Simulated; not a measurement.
All numbers below come from an electronic-structure code, DFT PBE, scalar-relativistic, plane waves, PAW. Settings: cutoff 420 eV, Γ-centred meshes spaced at most about 0.3 Å⁻¹, and about 0.25 Å⁻¹ or finer for metals (2π included), Gaussian smearing. No spin polarisation.

Each guess is relaxed in cell and atoms at zero pressure, on a coarse mesh first where it starts far from rest and then on a converged one. The steps can't lower the symmetry of the start, but it can rise. Energies are static (0 K, no zero-point motion).

Two unrelaxed guesses for Ge5Pd:

A.

```xyz
6
Lattice="0.0000 3.8243 3.8243 3.8243 0.0000 3.8243 3.8243 3.8243 0.0000" Properties=species:S:1:pos:R:3 pbc="T T T"
Ge    4.7804    2.8682    2.8682
Ge    4.7804    4.7804    4.7804
Ge    2.8682    4.7804    2.8682
Ge    2.8682    2.8682    4.7804
Ge    1.9121    1.9121    1.9121
Pd    0.0000    0.0000    0.0000
```

B.

```xyz
6
Lattice="5.5431 0.0000 0.0000 -2.7715 4.8005 0.0000 0.0000 0.0000 4.5620" Properties=species:S:1:pos:R:3 pbc="T T T"
Ge   -1.3858    2.4002    2.2810
Ge    1.3858    2.4002    2.2810
Ge    0.0000    3.2003    0.0000
Ge    2.7715    0.0000    2.2810
Ge    2.7716    1.6001    0.0000
Pd    0.0000    0.0000    0.0000
```

Task: Where do they end, and which end is lower?

Result: A ends lower, by 18 meV/atom. A: F-43m at 18.6 Å³/atom → F-43m at 19.5 Å³/atom; B: P6/mmm at 20.2 Å³/atom → P6/mmm at 20.2 Å³/atom. Counting Ge atoms around Pd (those within 1.25 times the shortest such distance or 1.15 times the sum of covalent radii; a plus sign parts nearer from farther groups; the shortest distance is added where it is long for a bond), the end of A has Pd 16 from 3.2 Å and the end of B has Pd 6+12. The end of B holds Ge–Ge nets (shortest 2.58 Å); in the end of A the shortest Ge–Ge distance is 2.74 Å, near bonding range too. End of A. Conventional cell: a = 7.764 Å. Around Ge on a site of symmetry 3m lie 6 Ge at 2.74–2.75 Å, 3 Pd at 3.22 Å and 3 Ge at 3.22 Å; Ge on a site of symmetry -43m is surrounded by 12 Ge at 3.22 Å and 4 Pd at 3.36 Å; Pd has 16 Ge at 3.22–3.36 Å. End of B. Conventional cell: a = 5.152 Å, c = 5.274 Å. Ge on a site of symmetry mmm is surrounded by 4 Ge at 2.58 Å and 4 Ge at 3.03 Å; around Ge on a site of symmetry -6m2 lie 9 Ge at 2.97–3.03 Å and 3 Pd at 2.97 Å; Pd is surrounded by 6 Ge at 2.97 Å and 12 Ge at 3.69 Å.

Ends held by symmetry can be saddle points. Neither end is the lowest form computed: that has space group P6/mmm (No. 191) and lies 0.31 eV/atom below the better end. Even the lowest of the cells shown lies +0.38 eV/atom against the elements. For metals, differences of a few meV/atom aren't resolved. Some structure types and database cells were kept out of the candidates from the start, so a known form may be missing.
